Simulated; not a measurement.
**AlIn3N4 (ordering on zincblende) by several functionals**

All numbers come from a PAW code. Note: simulated data, non-magnetic, for a generated structure that need not be the stable one.

An ordered 8-atom cell of AlIn3N4 on the zincblende lattice (Cm), relaxed with r2SCAN. Space group Cm (No. 8), monoclinic; a = 11.358 Å, b = 3.406 Å, c = 5.942 Å, β = 99.9° in the conventional setting, 14.15 Å³ an atom. Around Al lie 4 N at 1.88–1.98 Å; around In lie 4 N at 2.14–2.22 Å; around In lie 4 N at 2.12–2.17 Å; around In lie 4 N at 2.12–2.18 Å; around N lie 2 Al at 1.98 Å and 2 In at 2.18–2.22 Å; around N lie 1 Al at 1.91 Å and 3 In at 2.17–2.18 Å; around N lie 1 Al at 1.88 Å and 3 In at 2.14–2.15 Å; around N lie 4 In at 2.12–2.14 Å.

Gaps on the r2SCAN cell, each the least over its mesh and the special points:
```
  level  k mesh  gap (eV)    kind  edges  least direct gap (eV)
    PBE   8×8×4      0.26  direct      Γ                   0.26
PBE+SOC   8×8×4      0.26  direct      Γ                   0.26
 r2SCAN   8×8×4      0.57  direct      Γ                   0.57
  HSE06   4×4×4      1.25  direct      Γ                   1.25
   PBE0   4×4×4      1.91  direct      Γ                   1.91
```
PBE, PBE+SOC: smearing of 0.02 eV; the others have fixed occupations.
Wave cutoffs: 420 eV, 500 eV (r2SCAN).

HSE06 gives a direct gap of 1.25 eV at Γ. Spin-orbit coupling changes the PBE gap by 0.00 eV, to 0.26 eV. With so small a gap spin-orbit coupling can invert the bands, which the size of the gap doesn't show: the edges may have crossed and parted again.

r2SCAN covers 32 % of the step from PBE to HSE06. For gaps to 0.1 eV, spin-orbit coupling (up to 0.01 eV here) can be left out. Among these functionals the gap stays direct.

Only the levels marked +SOC include spin-orbit coupling.

The meshes of the hybrids are coarse, so their gaps aren't converged to the digits shown.

Cost: 7 timed runs behind this (inputs of 8 atoms) took 8.2 to 95 s of wall time each (median 47 s), on 2 threads of AMD EPYC 7R13 (Zen 3), plus one NVIDIA H100 GPU for 3 of the runs. Of these: PBE band structure, 20 s on 2 threads; r2SCAN single point, 34 s on 2 threads; HSE06 single point, 47 s on one NVIDIA H100 GPU, with 2 threads; PBE0 single point, 76 s on one NVIDIA H100 GPU, with 2 threads; PBE relaxation, 94 s on 2 threads; r2SCAN relaxation, 95 s on 2 threads. This isn't a like-for-like benchmark. The hosts were shared with other jobs. The program was a development build.
